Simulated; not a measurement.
The cell is a computed one, relaxed with DFT PBE, scalar-relativistic, plane waves, PAW, from a structure search; it needn't be the ground state.

```
CELL_PARAMETERS angstrom
3.78859 0.00000 0.00000
0.00000 3.78859 0.00000
0.00000 0.00000 6.86814
ATOMIC_POSITIONS crystal
Y 0.00000 0.50000 0.77145
Y 0.50000 0.00000 0.22855
S 0.00000 0.50000 0.35656
S 0.50000 0.00000 0.64344
F 0.00000 0.00000 0.00000
F 0.50000 0.50000 0.00000
```

Kinematic powder pattern with Cu Kα radiation (1.5418 Å), neutral-atom form factors and the Lorentz–polarisation factor, no thermal motion; peaks from 8° to 90° over 1 % of the strongest.

Q: What powder pattern does it give?

A: The strongest line lies at 26.88°.

```csv
2θ (°),d (Å),I (%)
12.89,6.868,4.0
25.95,3.434,38
26.88,3.317,100
33.45,2.679,76
35.27,2.544,38
35.98,2.496,9.0
42.81,2.112,90
46.34,1.959,51
48.03,1.894,49
52.58,1.740,2.4
53.36,1.717,4.1
55.39,1.659,19
55.89,1.645,26
59.07,1.564,9.5
60.98,1.519,14
64.46,1.446,2.3
68.28,1.374,2.6
68.95,1.362,30
70.28,1.339,14
73.31,1.291,14
74.60,1.272,5.4
76.31,1.248,7.6
76.73,1.242,5.0
78.20,1.222,2.6
79.47,1.206,7.9
80.10,1.198,12
81.15,1.185,3.1
85.92,1.131,21
87.78,1.112,5.0
88.40,1.106,7.8
89.42,1.096,1.4
```

Timing: one of the runs behind this, the PBE cell relaxation (6 atoms in its input), took 38 s (wall time) on one thread of Arm Neoverse V2, with a peak memory of 0.41 GiB. Command: `dft run input.yaml --threads 1 --pin off --max-ram 2560MiB --backend cpu --events-out ev --progress --plain --runs-dir out`. The host was shared with other jobs. The program was a development build.
